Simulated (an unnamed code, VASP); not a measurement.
**TiTe2: VASP beside the unnamed code**

The input INCAR:

```
SYSTEM = TiTe2
ALGO = Fast ; DIPOL = 0.5 0.5 0.403
EDIFF = 1E-6 ; ENCUT = 520
GGA = PE ; IDIPOL = 3
ISIF = 2 ; ISMEAR = 0
IVDW = 12 ; LASPH = .TRUE.
LCHARG = .FALSE. ; LDIPOL = .TRUE.
LREAL = .FALSE. ; LWAVE = .FALSE.
NBANDS = 33 ; NELM = 60
PREC = Accurate ; SIGMA = 0.05
```

File KPOINTS:

```
k-points
0
G
  9 9 1
  0 0 0
```

POSCAR

```
TiTe2
1.0
    3.6870851376      0.0000000000      0.0000000000
   -1.8435425688      3.1931093951      0.0000000000
    0.0000000000      0.0000000000     24.6676248448
Ti Te
2 4
Direct
    0.0000000000      0.0000000000      0.2550673707
    1.1666666667      1.6666666667      0.5515617624
    0.3333333333      0.6666666667      0.3277093953
    0.3333333333      0.6666666667      0.1824253461
    0.8333333333      1.0000000000      0.6242037870
    0.8333333333      1.0000000000      0.4789197378
```

Input for the unnamed code:

```yaml
crystal:
  lattice:
    - [3.6870851376, 0.0, 0.0]
    - [-1.8435425688, 3.1931093951, 0.0]
    - [0.0, 0.0, 24.6676248448]
  atoms:
    - { symbol: Ti, position: [0.0, 0.0, 0.2550673707] }
    - { symbol: Te, position: [0.3333333333, 0.6666666667, 0.3277093953] }
    - { symbol: Te, position: [0.3333333333, 0.6666666667, 0.1824253461] }
    - { symbol: Ti, position: [1.1666666667, 1.6666666667, 0.5515617624] }
    - { symbol: Te, position: [0.8333333333, 1.0, 0.624203787] }
    - { symbol: Te, position: [0.8333333333, 1.0, 0.4789197378] }
basis:
  ecutwfc: 420
kpoints:
  mp_grid: { grid: [9, 9, 1] }
hamiltonian:
  xc: pbe
  dispersion: d3bj
scf:
  occupations: { method: gaussian, width: 0.05 }
output:
  forces: true
  eigenvalues: true
efield:
  axis: 3
  dipole_correction: true
  ramp_width: 0.04
```

Alike in both runs: task single point; functional PBE; dispersion D3(BJ); k mesh 9 × 9 × 1; occupations gaussian, width 0.05 eV; no spin polarisation.

|  | VASP | unnamed code |
| --- | --- | --- |
| version | VASP 6.6.1 | unnamed code |
| potentials or method | VASP PAW PBE potentials, release 64 (Ti_sv, Te) | scalar-relativistic, plane waves, PAW |
| plane-wave cutoff (eV) | 520 | 420 |
| valence electrons in the cell | 48 | 88 |

```csv
,VASP,unnamed code,unnamed code less VASP
gap on the k mesh at the Fermi level (eV),none,none,-
rms of the force components (eV/Å),0.042,0.038,-0.0046
"work function, face that differs most (eV)",5.06,5.19,+0.130
```

A gap of «none» marks a metal or a gap that the smearing closes. The two sets of potentials don't hold the same shells in valence.

Spin-orbit coupling is left out, which matters for the levels of Te.

How long it took:

|  | VASP | unnamed code |
| --- | --- | --- |
| wall time | not given | 42 s |
| run on | 1 core | 1 thread |
| processor | Intel Xeon 6975P-C (Granite Rapids) | Intel Xeon 6975P-C (Granite Rapids) |
| launch command | `mpirun -np 1 vasp_std > vasp.out` | `dft run input.yaml --threads 1 --pin off --max-ram 3072MiB --backend cpu --events-out ev --progress --plain --runs-dir out` |

Each time is that of a single run on a shared host, so it is rough. A time includes anything else that the run computed. The unnamed code was a development build. These times show the scale of the cost.
